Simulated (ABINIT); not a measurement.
A run of ABINIT 10.8.3 (patched build) is set up as follows.

run.abi

```
# Pseudopotentials
pp_dirpath "./"
pseudos "Ti.GGA_PBE-JTH.xml, O.GGA_PBE-JTH.xml"

# Structure
acell 5.6869229022 5.6869229022 6.9549858236
rprim
     1.0000000000     0.0000000000     0.0000000000
     0.0000000000     1.0000000000     0.0000000000
     0.0000000000     0.0000000000     1.0000000000
ntypat 2
znucl 22 8
natom 2
typat 1 2
xcart
     0.0000000000     0.0000000000     0.0000000000
     0.0000000000     0.0000000000     1.8402100000 Angstrom

# Plane-wave basis
ecut 28.0
pawecutdg 50.0
pawovlp 30

# k points
kptopt 1
ngkpt 9 9 7
nshiftk 1
shiftk 0.0 0.0 0.0

# Exchange and correlation
ixc -263267
usekden 1
pawxcdev 0

# Bands and occupations
nband 13
occopt 3
tsmear 0.05 eV

# SCF cycle
nstep 100
tolvrs 1.0e-7

# Output
iomode 3
prtwf 0
prtden 0
prteig 0
prtebands 0
enunit 1
```

Potentials or basis: JTH PAW PBE v2.0.

Command:

```bash
$ abinit run.abi > log 2>&1
```

Task: Estimate the band gap on the k mesh.

Result: None (metal or under the smearing width).

Task: What does it give for the pressure?

Result: -0.3 GPa.

Stress tensor (GPa, compression positive):
```
 1.00  0.00  0.00
 0.00  1.00  0.00
 0.00  0.00 -2.78
```

Caveat: the PAW data sets were made with another functional, which shifts forces and pressure a little; semilocal functionals often make such compounds metallic where correlation or magnetic order opens a gap, which also shifts bond lengths; the atomic spheres overlap.

Timing: the SCAN single point behind this (2 atoms in its input) took 2.9 min on one thread of Intel Xeon Platinum 8488C (Sapphire Rapids). The host was shared, so the time is rough.
